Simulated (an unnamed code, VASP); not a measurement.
**Two plane-wave programs on AlGaN2**

```
Al Ga N
1.0
     1.56772    0.90513    5.26916
    -1.56772    0.90513    5.26916
     0.00000   -1.81025    5.26916
Al Ga N
1 1 2
Direct
  0.99973 0.99973 0.99973
  0.49925 0.49925 0.49925
  0.37285 0.37285 0.37285
  0.87817 0.87817 0.87817
```

Change from the starting cell: uniaxial_z strain +2.9%.

Alike in both runs: task single point; functional r2SCAN; k mesh 10 × 10 × 10; no spin polarisation.

```csv
,VASP,unnamed code
version,VASP 6.6.1,unnamed code
potentials or method,"VASP PAW PBE potentials, release 64 (Al, Ga_d, N)","plane waves, PAW"
plane-wave cutoff (eV),520,500
occupations,"gaussian, width 0.01 eV",fixed
valence electrons in the cell,26,26
```

```csv
,VASP,unnamed code,unnamed code less VASP
gap on the k mesh at the Fermi level (eV),2.90,2.90,-0.003
pressure (GPa),-5.2,-5.5,-0.30
largest component of the traceless stress (GPa),6.75,6.66,-0.094
rms of the force components (eV/Å),0.030,0.001,-0.0291
```

Atom by atom the forces differ by 0.031 eV/Å (rms over components).

Caveats: the PAW data sets were made with another functional, which shifts forces and pressure a little (VASP). A k mesh can miss the band edges.
